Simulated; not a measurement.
Level of theory: DFT PBE, scalar-relativistic, plane waves, PAW. All cells share a 420 eV cutoff and Γ-centred k meshes spaced about 0.3 Å⁻¹ or finer (0.25 for metals, 2π included). No spin polarisation.

Relaxed structures of Al₃Bi₂O, with energies over the first row. Coordination counts Al or Bi atoms around O (for each partner element, those within 1.25 times its shortest distance or 1.15 times the sum of covalent radii, where it is the nearest in units of that sum or under 1.3).

| # | form | sites | V (Å³/atom) | coordination | ΔE (meV/atom) |
| --- | --- | --- | --- | --- | --- |
| 1 | P-3m1 | Al 2c, 1a; Bi 2d; O 1b | 26.4 | O 2 | 0 |
| 2 | Pmm2 | Al 1b, 1b, 1d; Bi 1c, 1a; O 1d | 22.0 | O 3 | 53 |
| 3 | Pmm2 | Al 1d, 1d, 1b; Bi 1a, 1c; O 1b | 23.0 | O 3 | 74 |
| 4 | R3m | Al 9b; Bi 3a, 3a; O 3a | 22.2 | O 3 | 78 |

A further structure, relaxed alike:

```xyz
6
Lattice="10.2771 0.0000 0.0000 0.0000 1.6227 4.2957 0.0000 -1.6227 4.2957" Properties=species:S:1:pos:R:3 pbc="T T T"
Al    6.7145    0.0000    6.9691
Al    3.5625    0.0000    6.9691
Al    5.1385    0.0000    0.4343
Bi    8.4065    0.0000    0.9384
Bi    1.8705    0.0000    0.9384
O     5.1385    0.0000    5.7009
```

Question: Where does it fall in the ranking, and at what energy?

Answer: It is the lowest, 23 meV/atom below row 1, with space group Amm2 (No. 38) and 23.9 Å³/atom. Counting Al or Bi atoms around O, this cell has O 4 and row 1 has O 2. Al on a site of symmetry m has 1 O at 2.02 Å, 1 Al at 2.59 Å and 3 Bi at 2.92–3.07 Å; around Al on a site of symmetry mm2 lie 2 O at 1.89 Å, 2 Al at 2.59 Å, 6 Al at 3.18–3.25 Å, 2 Bi at 3.31 Å and 1 O at 3.32 Å; Bi is surrounded by 3 Al at 2.92–3.07 Å, 2 Bi at 3.25 Å, 1 Al at 3.31 Å, 2 O at 3.68 Å and 1 Bi at 3.74 Å; around O lie 2 Al at 1.89 Å, 2 Al at 2.02 Å, 2 O at 3.25 Å, 1 Al at 3.32 Å and 4 Bi at 3.68 Å.

The k mesh leaves some 4 meV/atom of noise in the energy of each metallic cell. Spin–orbit coupling, which can matter for Bi, is left out. The further cell has imaginary phonons (to 41i cm⁻¹ on its k mesh, which matters in a metal), so it may be a saddle point. With atoms moved at random, row 1 came back. Row 2, row 3 and row 4 had no clear such test and can be saddle points. Some structure types and database cells were kept out of the candidates from the start, so a known form may be missing.

Wall times, where recorded: PBE cell relaxation (5 runs, 6 atoms), 69 s to 14 min each on one thread; PBE phonon run, 10 min on 3 threads. They ran on Arm Neoverse V1. Launch command of the longest: `dft run input.yaml --threads 1 --pin off --max-ram 2560MiB --backend cpu --events-out ev --progress --plain --runs-dir out`. Each time covers all that its run computed. The hosts were shared, and the program was a development build.
